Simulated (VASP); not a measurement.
A VASP 6.6.1 single-point calculation on YN

INCAR

```
IBRION = -1
NELM = 120
GGA = PS
ISIF = 2
LASPH = .TRUE.
PREC = Accurate
EDIFF = 1E-7
NSW = 0
NBANDS = 15
SIGMA = 0.01
LREAL = .FALSE.
NELECT = 16.02
LCHARG = .FALSE.
LWAVE = .FALSE.
ENCUT = 200
ISMEAR = 0
```

KPOINTS

```
KPOINTS created by Atomic Simulation Environment
0
Gamma
5 5 5
0 0 0
```

POSCAR

```
Y  N
 1.0000000000000000
     0.0000000000000000    2.4480481424659373    2.4480481424659373
     2.4480481424659373    0.0000000000000000    2.4480481424659373
     2.4480481424659373    2.4480481424659373   -0.0000000000000000
 Y   N
   1   1
Cartesian
 -0.0000000000000000 -0.0000000000000000 -0.0000000000000000
  2.4480481424659368  2.4480481424659368  2.4480481424659368
```

The recommended PBE PAW datasets give the neutral cell 16 valence electrons.

Command

```
mpirun -np 1 vasp_std
```

OSZICAR

```
N       E                     dE             d eps       ncg     rms          rms(c)
DAV:   1     0.172227941533E+02    0.17223E+02   -0.42908E+03   323   0.517E+02
DAV:   2    -0.200734128498E+02   -0.37296E+02   -0.34993E+02   398   0.136E+02
DAV:   3    -0.210153548059E+02   -0.94194E+00   -0.94035E+00   356   0.187E+01
DAV:   4    -0.210249890995E+02   -0.96343E-02   -0.96339E-02   349   0.177E+00
DAV:   5    -0.210251425120E+02   -0.15341E-03   -0.15341E-03   356   0.168E-01    0.355E+01
DAV:   6    -0.193203390361E+02    0.17048E+01   -0.23216E+00   322   0.138E+01    0.306E+01
DAV:   7    -0.191824861194E+02    0.13785E+00   -0.25423E-01   377   0.354E+00    0.178E+01
DAV:   8    -0.191426582980E+02    0.39828E-01   -0.10028E-01   454   0.291E+00    0.188E+00
DAV:   9    -0.191298830035E+02    0.12775E-01   -0.24070E-02   336   0.157E+00    0.828E-01
DAV:  10    -0.191296519239E+02    0.23108E-03   -0.63513E-03   328   0.664E-01    0.302E-01
DAV:  11    -0.191285351249E+02    0.11168E-02   -0.56007E-04   314   0.192E-01    0.323E-01
DAV:  12    -0.191280466873E+02    0.48844E-03   -0.30884E-04   328   0.127E-01    0.110E-01
DAV:  13    -0.191280104780E+02    0.36209E-04   -0.29307E-05   398   0.400E-02    0.596E-02
DAV:  14    -0.191279877181E+02    0.22760E-04   -0.80170E-06   321   0.229E-02    0.332E-02
DAV:  15    -0.191279779277E+02    0.97904E-05   -0.63380E-06   342   0.205E-02    0.516E-03
DAV:  16    -0.191279783891E+02   -0.46137E-06   -0.47612E-07   363   0.523E-03    0.312E-03
DAV:  17    -0.191279786423E+02   -0.25327E-06   -0.32932E-08   178   0.124E-03    0.958E-04
DAV:  18    -0.191279787784E+02   -0.13606E-06   -0.82767E-09   171   0.725E-04    0.400E-04
DAV:  19    -0.191279787730E+02    0.54392E-08   -0.75899E-10   164   0.193E-04
   1 F= -.19127979E+02 E0= -.19127848E+02  d E =-.261506E-03
```

From OUTCAR

```
k-points           NKPTS =     10   k-points in BZ     NKDIM =     10   number of bands    NBANDS=     15

   NELECT =      16.0200    total number of electrons

   dimension x,y,z NGX =    16 NGY =   16 NGZ =   16
   dimension x,y,z NGXF=    32 NGYF=   32 NGZF=   32

  energy-cutoff  :      200.00
  volume of cell :       29.34
      direct lattice vectors                 reciprocal lattice vectors
     0.000000000  2.448048142  2.448048142    -0.204244349  0.204244349  0.204244349
     2.448048142  0.000000000  2.448048142     0.204244349 -0.204244349  0.204244349
     2.448048142  2.448048142  0.000000000     0.204244349  0.204244349 -0.204244349

 k-points in reciprocal lattice and weights: KPOINTS created by Atomic Simulation Env
   0.00000000  0.00000000  0.00000000       0.008
   0.20000000  0.00000000  0.00000000       0.064
   0.40000000  0.00000000  0.00000000       0.064
   0.20000000  0.20000000  0.00000000       0.048
   0.40000000  0.20000000  0.00000000       0.192
  -0.40000000  0.20000000  0.00000000       0.192
  -0.20000000  0.20000000  0.00000000       0.096
   0.40000000  0.40000000  0.00000000       0.048
   ...

 E-fermi :   4.3739

 k-point     1 :       0.0000    0.0000    0.0000
  band No.  band energies     occupation
      1     -36.5731      2.00000
      2     -16.2490      2.00000
      3     -16.2490      2.00000
      4     -16.2490      2.00000
      5      -9.6618      2.00000
      6       4.3872      0.06042
      7       4.3872      0.06002
      8       4.3872      0.06002
      9       7.1564      0.00000
     10       7.1564      0.00000
     11       7.1564      0.00000
     12       7.6829      0.00000
     13       9.1533      0.00000
     14       9.1533      0.00000
     15      14.7357      0.00000

 k-point     2 :       0.2000    0.0000    0.0000
  band No.  band energies     occupation
      1     -36.5315      2.00000
      2     -16.7095      2.00000
      3     -16.2790      2.00000
      4     -16.2790      2.00000
      5      -9.0555      2.00000
      6       2.1746      2.00000
      7       3.2305      2.00000
      8       3.2306      2.00000
      9       7.4359      0.00000
     10       8.0777      0.00000
     11       8.0777      0.00000
     12       9.7554      0.00000
     13      11.0028      0.00000
     14      11.0028      0.00000
     15      16.9526      0.00000

 k-point     3 :       0.4000    0.0000    0.0000
  band No.  band energies     occupation
      1     -36.4631      2.00000
      2     -17.3439      2.00000
      3     -16.3269      2.00000
      4     -16.3269      2.00000
      5      -8.1342      2.00000
      6       0.1369      2.00000
      7       2.0235      2.00000
      8       2.0235      2.00000
      9       8.9318      0.00000
     10      10.0148      0.00000
     11      10.0148      0.00000
     12      11.1260      0.00000
     13      13.8387      0.00000
     14      13.8387      0.00000
     15      17.7988      0.00000

 ...

  Total      -10.6788514    -10.6788514    -10.6788514     -0.0000000     -0.0000000      0.0000000
  in kB     -583.1029901   -583.1029901   -583.1029901     -0.0000000     -0.0000000      0.0000000
  external PRESSURE =    -583.1029901 kB  Pullay stress =       0.0000000 kB

 POSITION                                       TOTAL-FORCE (eV/Angst)
 -----------------------------------------------------------------------------------
      0.00000      0.00000      0.00000         0.000000      0.000000      0.000000
      2.44805      2.44805      2.44805        -0.000000     -0.000000     -0.000000
 -----------------------------------------------------------------------------------
    total drift:                                0.000000     -0.000000      0.000000

  FREE ENERGIE OF THE ION-ELECTRON SYSTEM (eV)
  ---------------------------------------------------
  free  energy   TOTEN  =       -19.1279787730 eV

  energy  without entropy=      -19.1277172666  energy(sigma->0) =      -19.12784802
```

It converged. Results: pressure -58.3 GPa.

The cell is charged and sits in a uniform background.

On sound settings PBEsol gives a gap of 0.12 eV on its mesh and a pressure of -4.1 GPa for the intended cell.

The run took about 6 s on one core of a shared host (Intel Xeon Platinum 8488C) and held 0.11 GiB at most.
